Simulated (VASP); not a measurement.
Here is a VASP 6.6.1 calculation.

INCAR

```
  PREC = Accurate
  ENCUT = 520
  EDIFF = 1E-7
  ISMEAR = 0
  SIGMA = 0.05
  LREAL = F
  LASPH = T
  NELM = 100
  ALGO = Normal
  ISIF = 2
  LWAVE = F
  LCHARG = T
  LDIPOL = T
  IDIPOL = 3
  DIPOL = 0.5 0.5 0.258
  GGA = PE
  IVDW = 12
  LELF = T
  LVHAR = T
  LVACPOTAV = T
  NBANDS = 11
```

The input KPOINTS:

```
Automatic mesh
0
Gamma
  9 9 1
```

File POSCAR:

```
MgO
1.0
    3.2945171172      0.0000000000      0.0000000000
   -1.6472585586      2.8531355167      0.0000000000
    0.0000000000      0.0000000000     15.5000000000
Mg O
1 1
Direct
    0.3333333333      0.6666666667      0.2580645161
    0.6666666667      0.3333333333      0.2580645161
```

Potentials or basis: VASP PAW PBE potentials, release 64 (Mg, O).

Launch:

```sh
$ cat potpaw_PBE.64/Mg/POTCAR potpaw_PBE.64/O/POTCAR > POTCAR
$ mpirun -np 1 vasp_std > vasp.out
```

Predict the band gap on the k mesh.

3.38 eV, indirect (least direct gap 3.71 eV).

Predict the dispersion energy per atom.

-0.080 eV.

Predict the ionisation potential of the upper face.

5.54 eV.

Cost: the PBE+D3(BJ) single point behind this (2 atoms in its input) took 34 s (wall time) on one MPI rank of Intel Xeon Platinum 8259CL (Skylake/Cascade Lake). The host was shared with other jobs, which can slow a run.
